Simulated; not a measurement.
Si₂N₂O under strain: ¹⁷O NMR of the central transition

Cell: a diffraction structure from the COD, relaxed with PBE at fixed cell and then changed (z compressed by 2 %, ions relaxed).

```
Si N O
1.0
     4.43450   -2.74650    0.00000
     4.43450    2.74650    0.00000
     0.00000    0.00000    4.75202
Si N O
4 4 2
Direct
  0.01946 0.32903 0.27565
  0.98054 0.67097 0.77565
  0.67097 0.98054 0.27565
  0.32903 0.01946 0.77565
  0.08417 0.33745 0.62827
  0.91583 0.66255 0.12827
  0.66255 0.91583 0.62827
  0.33745 0.08417 0.12827
  0.76907 0.23093 0.20816
  0.23093 0.76907 0.70816
```

Atom numbers follow the list; atoms alike are taken as one site, whose name carries the number of the first.

All values are calculated (DFT, PBE, plane waves and PAW, scalar-relativistic, 420 eV cutoff, Γ-centred 7×7×6 k-points, Fermi–Dirac smearing 0.02 eV), not measured.

¹⁷O has I = 5/2 and Q = -25.58 mb (Pyykkö 2018); at 9.4 T its Larmor frequency is ν₀ = 54.3 MHz. Only the quadrupole interaction is simulated: positions count from each site's isotropic chemical shift, and shift anisotropy, dipolar and J coupling are left out.

(1) Simulate the second-order pattern (static powder, Gaussian broadening 1 kHz) of site O (2 Si at 1.63 Å, angle 142°).

Answers

(1) The calculation gives C_Q = -5.35 MHz and η = 0.12, so ν_Q = 0.802 MHz and the centre of gravity lies at -58.6 ppm (-3.18 kHz).

offset (kHz), height and a bar:
```
   -13.04          0 
   -12.51          4 #
   -11.98         23 #######
   -11.45         50 ###############
   -10.92         65 ####################
   -10.39         74 ######################
    -9.86         88 ##########################
    -9.33        100 ##############################
    -8.80         92 ###########################
    -8.27         75 #######################
    -7.74         65 ####################
    -7.21         59 ##################
    -6.68         55 #################
    -6.15         52 ################
    -5.62         50 ###############
    -5.09         48 ##############
    -4.56         47 ##############
    -4.03         46 ##############
    -3.50         45 #############
    -2.97         44 #############
    -2.44         44 #############
    -1.91         44 #############
    -1.38         43 #############
    -0.85         43 #############
    -0.32         42 ############
     0.21         37 ###########
     0.74         35 ##########
     1.27         36 ###########
     1.80         37 ###########
     2.33         40 ############
     2.86         42 #############
     3.39         46 ##############
     3.91         52 ################
     4.44         63 ###################
     4.97         82 #########################
     5.50         91 ###########################
     6.03         67 ####################
     6.56         27 ########
     7.09          5 #
     7.62          0
```

At O V_zz runs parallel to the line that joins its two neighbours (within 1°).

At this changed cell the PBE pressure is 6 GPa.

The relaxation (6 steps) took 21 s of wall time (77 s of CPU time) and 0.61 GiB at its peak, on 4 threads of Intel Xeon Platinum 8488C (Sapphire Rapids) (x86_64; 16 cores open to the job, memory cap 8.0 GiB, no GPU), a shared host with a load of 0.5 a core.
